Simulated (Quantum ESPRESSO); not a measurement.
CuO:

```
Cu O
1.0
     3.42205    0.00000    0.00000
     0.00000    3.42205    0.00000
     0.00000    0.00000    4.26046
Cu O
2 2
Direct
  0.00000 0.50000 0.00000
  0.50000 0.00000 0.50000
  0.00000 0.00000 0.25000
  0.00000 0.00000 0.75000
```

Measurements of this composition are mostly on another form, of space group No. 15.

Base run:

```yaml
Program: Quantum ESPRESSO 7.5
Functional: PBE
Potentials_or_basis: unnamed-code NC SR PBE
Cutoff: 1252 eV
Density_cutoff: 5007 eV
k_mesh: 8 × 8 × 6
Occupations: fermi-dirac, width 0.05 eV
Spin: no spin polarisation
```

Its results: band gap on the k mesh none (metal or under the smearing width); pressure -2.8 GPa.

Q: The run is repeated on the same cell with these changes: functional from PBE to PBEsol; potentials or basis from unnamed-code NC SR PBE to GBRV 1.5 PBEsol; cutoff from 1252 eV to 762 eV; density cutoff from 5007 eV to 6095 eV. What comes out?

A: Band gap on the k mesh none (metal or under the smearing width); pressure -8.7 GPa.

Caveats: the run has no spin polarisation; semilocal functionals often make such compounds metallic where correlation or magnetic order opens a gap, which also shifts bond lengths.

Wall time of the runs with 4 atoms in the input: PBEsol band structure, 2.9 min; PBE band structure, 4 min. They ran on one thread of Intel Xeon at 2.7 GHz. This isn't a like-for-like benchmark. The hosts were shared with other jobs, which can slow a run.
